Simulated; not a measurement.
All numbers below come from DFT PBE, scalar-relativistic, plane waves, PAW. Settings of the last relaxation (4-atom cell): 420 eV, 6×6×6 k points, Gaussian smearing of 0.02 eV, no spin polarisation.

Formation energies are uncorrected and count from the elements' standard states at the same level.

**Question.** Suggest a trial structure for a hexagonal semiconductor that holds S and 1 more element, with a gap near 1.4 eV, a formation energy near −0.47 eV/atom and about 33 Å³ per atom, in a cell of 4 atoms.

**Answer.** PbS, space group P6_3/mmc (No. 194). Pb has 5 S at 2.90–3.01 Å; S has 5 Pb at 2.90–3.01 Å.

```xyz
4
Lattice="5.0308 0.0000 0.0000 -2.5154 4.3568 0.0000 0.0000 0.0000 6.0212" Properties=species:S:1:pos:R:3 pbc="T T T"
Pb    0.0000    2.9045    1.5053
Pb    2.5154    1.4523    4.5159
S     2.5154    1.4523    1.5053
S     0.0000    2.9045    4.5159
```

- Volume per atom: 32.99 Å³
- Density: 6.02 g/cm³
- Formation energy: −0.475 eV/atom
- Gap on the 6×6×6 mesh of the 4-atom cell: 1.45 eV

The cell was found from a structure generator's guess, not taken from experiment. Other answers may fit too; this one was computed.

These runs have no spin–orbit coupling, which can matter for Pb. Kohn–Sham gaps at this level usually fall short of measured ones. The missing spin–orbit coupling can work the other way here. The reference form of S is held partly by dispersion forces, which this level lacks. A structure relaxed within its symmetry needn't be a true minimum. Another cell of PbS relaxed alike, in P6_3/mmc, lies 14 meV/atom lower, so this cell isn't the stable form at this level.

Wall-clock times with 4 atoms in the input, where recorded: PBE single point, 2.9 s; PBE cell relaxation (3 runs), 17 to 35 s each. They ran on one thread of Arm Neoverse V2. Launch command: `dft run input.yaml --threads 1 --pin off --max-ram 2560MiB --backend cpu --events-out ev --progress --plain --runs-dir out`. The times give a sense of scale, and aren't a controlled comparison. The hosts were shared, so the times are rough. The program was a development build.
